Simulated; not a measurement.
A trial cell of Zn₃CdTe₄, before relaxation:

```
Zn Cd Te
1.0
     4.17777    0.00000    0.00000
     0.00000    4.17777    0.00000
     0.00000    0.00000   11.81653
Zn Cd Te
3 1 4
Direct
  0.00000 0.00000 0.75000
  0.50000 0.50000 0.00000
  0.00000 0.00000 0.25000
  0.50000 0.50000 0.50000
  0.00000 0.00000 0.00000
  0.50000 0.50000 0.25000
  0.00000 0.00000 0.50000
  0.50000 0.50000 0.75000
```

Computed with an electronic-structure code, DFT PBE, scalar-relativistic, plane waves, PAW. Cutoff 420 eV, Gaussian smearing, Γ-centred meshes. Cell and atoms relax first on a coarse mesh and then on a finer one. In between, the cell is made exact in the group found at 0.06 Å. In metals the finer mesh still leaves noise of several meV/atom or more. The steps can't lower the symmetry of their start. No spin polarisation.

A guess keeps its type if space group and coordination stay and the shape of the cell changes little (axis ratios within about 15 %, angles within 6°); the volume may change.

Q: Does this structure survive the relaxation?

A: It keeps its type. The symmetry stays P4/mmm (No. 123). The volume per atom shrinks by 1.7 %, from 25.8 to 25.3 Å³. The shortest distance goes from 2.95 Å (Cd–Te and Zn–Te) to 2.80 Å (Zn–Te). The ratio c/a of the conventional cell changes by a factor of 0.99. Counting neighbours within 15 % of an atom's shortest distance, the start has Cd 6, Te 6, Zn 6 and the end Cd 6, Te 6, Zn 6.

Formation energies are uncorrected and refer to the elements' standard structures at the same level.

Q: At what energy does it end?

A: −0.18 eV/atom.

The last run used a 10×10×4 mesh (in the run's order of axes) for its 8-atom cell and Gaussian smearing of 0.10 eV. Spin–orbit coupling, which can matter for Te, is left out. The reference form of Te is held partly by dispersion forces, which this level lacks. A structure relaxed within its symmetry needn't be a true minimum. Another cell of Zn3CdTe4 relaxed alike, in Pmm2, lies 278 meV/atom lower, so this cell isn't the stable form at this level.

Wall times with 8 atoms in the input, where recorded: PBE single point, 9.5 s; PBE cell relaxation (3 runs), 33 s to 3.6 min each. They ran on one thread of Intel Xeon 6975P-C (Granite Rapids). Launch command: `dft run input.yaml --threads 1 --pin off --max-ram 2560MiB --backend cpu --events-out ev --progress --plain --runs-dir out`. Each time covers all that its run computed. The hosts were shared, so the times are rough. The program was a development build.
